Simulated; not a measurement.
C started on a N site next to C started on a N site in wurtzite AlN, 96 atoms, charge −2

All numbers come from an electronic-structure code (PAW, plane waves, no spin–orbit coupling) at the single k point (¼, ¼, ¼) without its symmetry partners. The atoms were relaxed with PBEsol in a fixed cell; other functionals are single points on those atoms unless said otherwise. The valence top and gap of the host come from its small cell on a dense mesh, with the band extrema sought between the mesh points, lined up by the mean potential, PBEsol gap 4.09 eV, HSE06 gap 5.54 eV. The charge correction uses an assumed dielectric constant of 8.5.

Relaxed structure:

```yaml
crystal:
  lattice:
    - [9.34145, 0.00000, 0.00000]
    - [0.00000, 10.78657, 0.00000]
    - [0.00000, 0.00000, 9.96706]
  atoms:
    - { symbol: Al, position: [0.16572, 0.08244, 0.24919] }
    - { symbol: Al, position: [0.16620, 0.08338, 0.74952] }
    - { symbol: Al, position: [0.99991, 0.33346, 0.24939] }
    - { symbol: Al, position: [0.99990, 0.33421, 0.74868] }
    - { symbol: Al, position: [0.49991, 0.08432, 0.24838] }
    - { symbol: Al, position: [0.49991, 0.08272, 0.74884] }
    - { symbol: Al, position: [0.33440, 0.33335, 0.24903] }
    - { symbol: Al, position: [0.33314, 0.33248, 0.74579] }
    - { symbol: Al, position: [0.16892, 0.58286, 0.24782] }
    - { symbol: Al, position: [0.16608, 0.58318, 0.74937] }
    - { symbol: Al, position: [0.99991, 0.83176, 0.24901] }
    - { symbol: Al, position: [0.99991, 0.83264, 0.74927] }
    - { symbol: Al, position: [0.83412, 0.08243, 0.24918] }
    - { symbol: Al, position: [0.83362, 0.08339, 0.74951] }
    - { symbol: Al, position: [0.66542, 0.33337, 0.24900] }
    - { symbol: Al, position: [0.66666, 0.33250, 0.74579] }
    - { symbol: Al, position: [0.49992, 0.58320, 0.25131] }
    - { symbol: Al, position: [0.49989, 0.58316, 0.73659] }
    - { symbol: Al, position: [0.33278, 0.83300, 0.24881] }
    - { symbol: Al, position: [0.33260, 0.83368, 0.74926] }
    - { symbol: Al, position: [0.83090, 0.58287, 0.24780] }
    - { symbol: Al, position: [0.83371, 0.58321, 0.74938] }
    - { symbol: Al, position: [0.66702, 0.83297, 0.24881] }
    - { symbol: Al, position: [0.66719, 0.83369, 0.74925] }
    - { symbol: Al, position: [0.99992, 0.16794, 0.49901] }
    - { symbol: Al, position: [0.99991, 0.16693, 0.99920] }
    - { symbol: Al, position: [0.33250, 0.16486, 0.49849] }
    - { symbol: Al, position: [0.33320, 0.16779, 0.99934] }
    - { symbol: Al, position: [0.16756, 0.41742, 0.49758] }
    - { symbol: Al, position: [0.16775, 0.41572, 0.99943] }
    - { symbol: Al, position: [0.99994, 0.66607, 0.49829] }
    - { symbol: Al, position: [0.99993, 0.66546, 0.99989] }
    - { symbol: Al, position: [0.66736, 0.16487, 0.49849] }
    - { symbol: Al, position: [0.66663, 0.16781, 0.99934] }
    - { symbol: Al, position: [0.49993, 0.41582, 0.49287] }
    - { symbol: Al, position: [0.49992, 0.41698, 0.99590] }
    - { symbol: Al, position: [0.33210, 0.66781, 0.49917] }
    - { symbol: Al, position: [0.33518, 0.66549, 0.99618] }
    - { symbol: Al, position: [0.16537, 0.91725, 0.49928] }
    - { symbol: Al, position: [0.16658, 0.91627, 0.99953] }
    - { symbol: Al, position: [0.83230, 0.41745, 0.49758] }
    - { symbol: Al, position: [0.83210, 0.41575, 0.99942] }
    - { symbol: Al, position: [0.66777, 0.66780, 0.49916] }
    - { symbol: Al, position: [0.66468, 0.66550, 0.99617] }
    - { symbol: Al, position: [0.49992, 0.91494, 0.49772] }
    - { symbol: Al, position: [0.49992, 0.91688, 0.99965] }
    - { symbol: Al, position: [0.83448, 0.91724, 0.49925] }
    - { symbol: Al, position: [0.83326, 0.91626, 0.99951] }
    - { symbol: N, position: [0.99991, 0.16633, 0.18994] }
    - { symbol: N, position: [0.99991, 0.16712, 0.69015] }
    - { symbol: N, position: [0.33079, 0.16357, 0.18970] }
    - { symbol: N, position: [0.33282, 0.16427, 0.68932] }
    - { symbol: N, position: [0.16421, 0.41563, 0.18981] }
    - { symbol: N, position: [0.16589, 0.41713, 0.68874] }
    - { symbol: N, position: [0.99993, 0.66592, 0.18983] }
    - { symbol: N, position: [0.99991, 0.66673, 0.68983] }
    - { symbol: N, position: [0.66906, 0.16356, 0.18970] }
    - { symbol: N, position: [0.66702, 0.16429, 0.68933] }
    - { symbol: N, position: [0.49990, 0.41266, 0.68841] }
    - { symbol: N, position: [0.33106, 0.67002, 0.18554] }
    - { symbol: N, position: [0.32842, 0.66908, 0.69187] }
    - { symbol: N, position: [0.16516, 0.91645, 0.18984] }
    - { symbol: N, position: [0.16547, 0.91724, 0.69037] }
    - { symbol: N, position: [0.83564, 0.41567, 0.18978] }
    - { symbol: N, position: [0.83392, 0.41715, 0.68873] }
    - { symbol: N, position: [0.66876, 0.66999, 0.18551] }
    - { symbol: N, position: [0.67138, 0.66910, 0.69184] }
    - { symbol: N, position: [0.49992, 0.91706, 0.19024] }
    - { symbol: N, position: [0.49991, 0.91613, 0.68939] }
    - { symbol: N, position: [0.83465, 0.91642, 0.18984] }
    - { symbol: N, position: [0.83436, 0.91725, 0.69035] }
    - { symbol: N, position: [0.16464, 0.08288, 0.44011] }
    - { symbol: N, position: [0.16607, 0.08288, 0.94003] }
    - { symbol: N, position: [0.99989, 0.33359, 0.44020] }
    - { symbol: N, position: [0.99990, 0.33302, 0.93940] }
    - { symbol: N, position: [0.49993, 0.08231, 0.43966] }
    - { symbol: N, position: [0.49990, 0.08349, 0.93988] }
    - { symbol: N, position: [0.32944, 0.32874, 0.44175] }
    - { symbol: N, position: [0.33067, 0.33167, 0.93470] }
    - { symbol: N, position: [0.16410, 0.58392, 0.43886] }
    - { symbol: N, position: [0.16594, 0.58241, 0.93982] }
    - { symbol: N, position: [0.99992, 0.83320, 0.44019] }
    - { symbol: N, position: [0.99991, 0.83261, 0.94002] }
    - { symbol: N, position: [0.83520, 0.08285, 0.44010] }
    - { symbol: N, position: [0.83371, 0.08288, 0.94003] }
    - { symbol: N, position: [0.67041, 0.32874, 0.44173] }
    - { symbol: N, position: [0.66914, 0.33171, 0.93471] }
    - { symbol: N, position: [0.49993, 0.58443, 0.92991] }
    - { symbol: N, position: [0.33025, 0.83671, 0.43962] }
    - { symbol: N, position: [0.33324, 0.83458, 0.93957] }
    - { symbol: N, position: [0.83575, 0.58397, 0.43883] }
    - { symbol: N, position: [0.83389, 0.58244, 0.93980] }
    - { symbol: N, position: [0.66957, 0.83669, 0.43962] }
    - { symbol: N, position: [0.66657, 0.83458, 0.93956] }
    - { symbol: C, position: [0.49989, 0.41596, 0.18673] }
    - { symbol: C, position: [0.49994, 0.58620, 0.44549] }
```

Chemical potentials μ are those of reference phases of the elements at zero temperature by the same functional (the usual solids, diamond for C, grey Sn, and the molecules H2, N2, O2, F2, Cl2, Br2 and S8).

| functional | E(defect) − E(host) − Σ nμ + q·E_VBM (eV) | monopole (eV) | alignment (eV) | formation energy at E_F = VBM (eV) | moment (μB) | wall time, shared host |
| --- | --- | --- | --- | --- | --- | --- |
| PBEsol | 11.64 | 0.95 | 0.01 | 12.60 | 0 (no spin) | 29 s on NVIDIA H100 (relaxation) |

(1) Estimate the formation energy and moment that HSE06 gives on these atoms.

HSE06 one-electron levels near the gap (the ten most localised at most), from the host's valence top, not corrected for the charge's images:

```csv
level (eV),spin,filling,atoms sharing it,element of the atom with most weight
0.11,both,2.00,12.2,C
0.72,both,2.00,5.5,C
0.79,both,2.00,7.5,C
0.86,both,2.00,4.9,C
0.94,both,2.00,9.0,C
1.53,both,2.00,5.7,C
```

All elements are taken at their own reference at once; growth conditions shift these energies, within the limits that competing phases set.

One k point and a cell of this size can leave errors of several tenths of an eV in such numbers.

Results:

(1) 14.02 eV at E_F = VBM (13.04 eV before the monopole term 0.95 eV and the alignment 0.03 eV), moment 0 (no spin).
